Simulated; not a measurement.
## TaV$_{2}$ single point

input.yaml

```yaml
crystal:
  lattice:
    - [0.0, 3.27999126, 0.0]
    - [3.27999126, 0.0, 0.0]
    - [1.63999563, 1.63999563, -4.12593845]
  atoms:
    - { symbol: V, position: [0.333, 0.333, 0.334], spin: 2, spin_axis: [0.34649, 0.34649, -0.87171] }
    - { symbol: V, position: [0.667, 0.667, 0.666], spin: 2, spin_axis: [0.34649, 0.34649, -0.87171] }
    - { symbol: Ta, position: [0.0, 0.0, 0.0] }
  symmetry: { tolerance: 0.0003 }
kpoints:
  mp_grid: { grid: [8, 8, 8], shift: [0, 0, 0] }
  band_path:
    path:
      - [0.0, 0.0, 0.0]
      - [0.5, 0.5, 0.5]
      - [0.5, 0.5, 0.25]
      - [0.0, 0.5, 0.0]
      - [0.0, 0.0, 0.0]
      - [0.0, 0.0, -0.5]
      - [0.0, 0.42100313, -0.28949844]
      - [0.0, 0.57899687, 0.28949844]
      - [0.0, 0.0, 0.0]
      - [0.5, 0.5, 0.5]
      - [0.42100313, 0.57899687, 0.5]
    npoints: 6
magnetization:
  noncollinear: true
  spin_orbit: false
scf:
  occupations: { method: methfessel_paxton, width: 0.0577 }
  lower_state_search: "off"
  max_iter: 200
hamiltonian:
  pseudopotentials: { kind: paw }
  xc: lda
basis:
  ecutwfc: 420
  fft_grid_basis: typed
output:
  forces: true
  stress: true
  eigenvalues: true
  bader: true
  populations: true
  elf: true
  write_potential: true
  volumetric_format: npy
  dos:
    e_range: [-12, 8]
    de: 0.05
    projected: { site_lists: { Ta: [Ta], V: [V] } }
    method: { smearing: { sigma: 0.1, scheme: gaussian } }
checkpoint:
  read: saved_state
```

The run starts from an earlier solution of this cell. The state carries no moments; the state need not be the lowest.

Output (shortened):

```
Pseudopotentials: kind: paw
Pseudopotential: V, paw, valence charge 13, recommended cutoff 420 eV (normal), V.paw
Pseudopotential: Ta, paw, valence charge 13, recommended cutoff 420 eV (normal), Ta.paw
Functional definition: SPW92
  exchange = slater_x
  correlation = pw_c
Crystal: 3 atoms, lattice volume = 44.388 Å³
Basis set: ecut = 420 eV, 865 PW (Γ)
Bands: 48, of which v1, the nominal top of the filled ones, is band 39 counted from 1 (38 counted from 0)
Symmetry: 16 space group operations + 16 with time reversal
Moments: of one size on atoms that these operations exchange, one fixing the others by the rotation that the starting moments gave each, and all in one plane where the starting moments lie in one or along one axis (crystal.symmetry.detect: false holds none)
k-points: 59 of 512
Initial density: read from a saved state, or passed on in memory by an earlier SCF of this step, an earlier step, the calling program or the single point that the run made first
Starting moments: Σ|m| = 4 μB on 2 of 3 sites; this step starts from the density that it was given
Functional: x = slater, c = lda
Magnetization: |M| = 0.0000 μB,  M = ( 0.0000,  0.0000, +0.0000) μB
Absolute magnetization: 0.0000 μB (∫|m|, with the PAW one-centre terms)
  site 0: m = ( 0.0000,  0.0000, +0.0000) μB, |m| = 0.0000 μB  (R = 1.11 Å)
  site 1: m = ( 0.0000,  0.0000, +0.0000) μB, |m| = 0.0000 μB  (R = 1.11 Å)
  site 2: m = ( 0.0000,  0.0000, +0.0000) μB, |m| = 0.0000 μB  (R = 1.11 Å)
Free energy (F): -15403.0480 eV
Harris-Foulkes:  -15403.0480 eV  (|F-HF|=1.82e-12)
Internal energy: -15403.0451 eV  (E = F + TS)
E sigma→0 (E₀):  -15403.0473 eV
Entropy (-TS):   -0.0029 eV (-0.977 meV/atom)
Fermi energy:    17.4361 eV
--- Per-component energies (eV) ---
  E_band       = -383.7247
  E_kinetic    = 1040.4022
  E_local      = -2378.3868  (includes V_loc(G=0)·N_el)
  E_nonlocal   = -60.0558
  E_hartree    = 1032.1441
  E_xc         = -476.0182
  E_vxc        = -534.4881  (∫ρ·V_xc dr)
  E_paw        = -10272.3595  (= ΣΔE_a)
  E_vpaw       = -515.4852  (= ΣTr[D̂ρ^β])
  E_aug_tail   = 0.0006  (compensation charges beyond the density's cutoff)
  E_ewald      = -4289.7229
  E_core_change = 0.9512  (= ΣΔE_core)
  E_smearing   = -0.0029  (= −TS)
--- Forces (eV/Å), atoms counted from 1 ---
  atom   1  V      0.0000     0.0000    -0.2892
  atom   2  V      0.0000     0.0000     0.2892
  atom   3  Ta     0.0000     0.0000     0.0000
--- Stress (GPa, compression-positive) ---
      -11.1818       0.0000       0.0000
        0.0000     -11.1818       0.0000
        0.0000       0.0000       5.0015
  P = ⅓ Tr σ = -5.7874 GPa (-57.874 kbar)
--- Bader charges: 3 sites ---
  site symbol  charge [e]  shift [e]  m_x [muB]  m_y [muB]  m_z [muB]
     0      V      0.1616     0.0030     0.0000     0.0000     0.0000
     1      V      0.1617     0.0030     0.0000     0.0000     0.0000
     2     Ta     -0.3233     0.0060     0.0000     0.0000     0.0000
```

Origin: a known structure type with other elements, at an estimated volume, so it need not be a known compound.

Timing: the run behind this (3 atoms in its input) took 2.1 min of wall time on 2 threads (processor not recorded). The program was a development build.
